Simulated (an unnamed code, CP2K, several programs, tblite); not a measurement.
Energy against volume for MgHgSe2, ordered on the zincblende lattice (P-4m2) with 4 atoms a cell, at fixed shape and fractional coordinates, computed by several methods (PBE and r2SCAN, where shown, with plane waves in the unnamed code); the cell shown is that of r2SCAN. With free coordinates or axes held, a curve is too stiff, and on another method's shape its minimum isn't the method's own volume. The symmetry is P-4m2 (No. 115, tetragonal); conventional cell a = 4.314 Å, c = 5.985 Å, 27.85 Å³ an atom. Around Mg lie 4 Se at 2.58 Å; around Se lie 2 Mg at 2.58 Å and 2 Hg at 2.68 Å; around Hg lie 4 Se at 2.68 Å. Values at 0 K without nuclear motion; spin polarisation is off, and the phase may be a hypothetical one. Energies count from each curve's lowest point; fits are third-order Birch-Murnaghan.

Space group P-4m2 (No. 115). a = 4.314 Å, b = 4.314 Å, c = 5.985 Å, α = 90.00°, β = 90.00°, γ = 90.00°
```tsv
atom	site	symmetry	x	y	z
Mg	1a	-4m2	0.0000	0.0000	0.0000
Se	2g	2mm.	0.0000	0.5000	0.2355
Hg	1c	-4m2	0.5000	0.5000	0.5000
```

**Question.** PBE/DZVP (CP2K), on the shape of the cell shown, gives
```tsv
V (Å³/atom)	E (meV/atom)
24.505	142.81
26.176	53.03
27.846	9.61
29.517	0.00
31.188	14.29
```
What equilibrium volume and bulk modulus follow?

**Answer.** V₀ = 29.27 Å³ an atom and B₀ = 42 GPa.

GFN2-xTB (tblite), on the shape of the cell shown, as a cluster of 32 atoms at the zone centre:
```tsv
V (Å³/atom)	E (meV/atom)
24.505	96.70
26.176	41.23
27.846	11.78
29.517	0.00
31.188	0.82
```
V₀ = 30.21 Å³ an atom and B₀ = 18 GPa.

light PBE (260 eV and a coarse mesh), on the shape of the cell shown:
```
V (Å³/atom)  E (meV/atom)
     25.619        118.45
     26.733         64.17
     27.846         19.13
     28.960          0.00
     30.074         16.97
     31.188         20.60
```
The points scatter about the fit by more than 0.3 meV an atom, since at so low a cutoff the number of plane waves jumps with the volume, so no fit is quoted.

r2SCAN, on the shape of its own relaxed cell:
```tsv
V (Å³/atom)	E (meV/atom)
26.176	17.32
27.011	4.05
27.846	0.00
28.682	3.76
29.517	14.14
```
V₀ = 27.84 Å³ an atom and B₀ = 50 GPa.

**Question.** PBE, on the shape of its own relaxed cell, gives
```csv
V (Å³/atom),E (meV/atom)
26.979,15.97
27.840,3.81
28.701,0.00
29.563,3.26
30.424,12.50
```
What equilibrium volume and bulk modulus follow?

**Answer.** V₀ = 28.71 Å³ an atom and B₀ = 44 GPa.

Wall time of the runs, where recorded: PBE single point in the unnamed code (11 runs, 4 atoms), 1.1 to 9.8 s each on 2 threads; r2SCAN single point in the unnamed code (5 runs, 4 atoms), 21 to 27 s each on 2 threads. They ran on Arm Neoverse N1. The times give a sense of scale, and aren't a controlled comparison. The hosts were shared with other jobs. The unnamed code was a development build.
